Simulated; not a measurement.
Crystal: CrN.

```
Cr N
1.0
     2.89625    0.00000    0.00000
    -1.44812    2.50822    0.00000
     0.00000    0.00000    2.82659
Cr N
1 1
Direct
  0.00000 0.00000 0.00000
  0.66667 0.33333 0.50000
```

The cell comes from a database or a generator and needn't be the stable form of this composition.

Alike in all runs: program unnamed; functional r2SCAN; potentials or basis built-in PAW; cutoff 500 eV (not typed: the program's choice for these potentials); k mesh 7 × 7 × 7; occupations gaussian, width 0.05 eV; hubbard terms Cr d U = 2 eV.

Starts and where they ended:

| start | free energy over the lowest (meV/atom) | net moment (μB) | site or absolute moments (μB) | gap |
| --- | --- | --- | --- | --- |
| no spin polarisation | 835.8 | - | - | none (metal or under the smearing width) |
| collinear spin, ferromagnetic start of up to 3 μB; fixed moment 3 | 0.0 | 3.00 | Cr +2.97; N -0.49 | - |
| collinear spin, ferromagnetic start of up to 3 μB | 0.0 | 3.00 | Cr +2.97; N -0.49 | none (metal or under the smearing width) |

Allowing spin polarisation gains 836 meV/atom. A still lower state may exist.

Caveats: the magnetic or orbital state may not be the lowest (some runs); a cell with one magnetic atom can't hold antiferromagnetic order, which such compounds often take (some runs); the total moment is fixed, so each spin has its own Fermi level (some runs); U without spin polarisation on a metal has little footing (some runs).

Time and hardware: 3 timed runs behind this (r2SCAN+U single point; inputs of 2 atoms) took 2.4 to 6.4 s of wall time each, on 2 threads of Arm Neoverse V1. Launch command: `dft run input.yaml --threads 2 --pin off --max-ram 5632MiB --backend cpu --events-out ev --progress --plain --runs-dir out`. The hosts were shared, so the times are rough. The program was a development build.
